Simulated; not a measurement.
All numbers below come from an electronic-structure code, DFT PBE, scalar-relativistic, plane waves, PAW. Settings: cutoff 420 eV, Γ-centred meshes spaced at most about 0.3 Å⁻¹, and about 0.25 Å⁻¹ or finer for metals (2π included), Gaussian smearing. No spin polarisation.

Temperature and zero-point effects are left out.

Two relaxed structures of BaY:

A.

```
CELL_PARAMETERS angstrom
1.91909 -7.45126 0.00000
1.91909 7.45126 0.00000
0.00000 0.00000 6.10769
ATOMIC_POSITIONS crystal
Ba 0.82789 0.17211 0.75000
Ba 0.17211 0.82789 0.25000
Y 0.55553 0.44447 0.75000
Y 0.44447 0.55553 0.25000
```

B.

```
CELL_PARAMETERS angstrom
0.00000 4.41761 4.41761
4.41761 0.00000 4.41761
4.41761 4.41761 0.00000
ATOMIC_POSITIONS crystal
Ba 0.50000 0.50000 0.50000
Ba 0.75000 0.75000 0.75000
Y 0.00000 0.00000 0.00000
Y 0.25000 0.25000 0.25000
```

Problem. Which would you expect to be lower, and how large is the difference?

Solution. A is lower, by 18 meV/atom. A has space group Cmcm (No. 63), 43.7 Å³/atom and no gap on its mesh; B has the NaTl (B32) type, space group Fd-3m (No. 227), 43.1 Å³/atom and no gap. Counting all near atoms (those within 1.25 times the shortest distance at each site; a plus sign parts nearer from farther groups), A has Ba 13, Y 2+9 and B has Ba 8+6, Y 8+6. Even the lower one lies +0.27 eV/atom against the reference forms of the elements (uncorrected), so neither is stable at this level. In A, Ba has 2 Ba at 3.84 Å, 7 Y at 3.90–4.06 Å and 4 Ba at 4.29 Å; around Y lie 2 Y at 3.47 Å, 2 Y at 3.84 Å and 7 Ba at 3.90–4.06 Å. In B, Ba has 4 Ba at 3.83 Å, 4 Y at 3.83 Å and 6 Y at 4.42 Å; Y has 4 Ba at 3.83 Å, 4 Y at 3.83 Å and 6 Ba at 4.42 Å. Both come from invented guesses.

The k mesh leaves some 4 meV/atom of noise in the energy of each metallic cell. Cells relaxed within their symmetry can be saddle points.
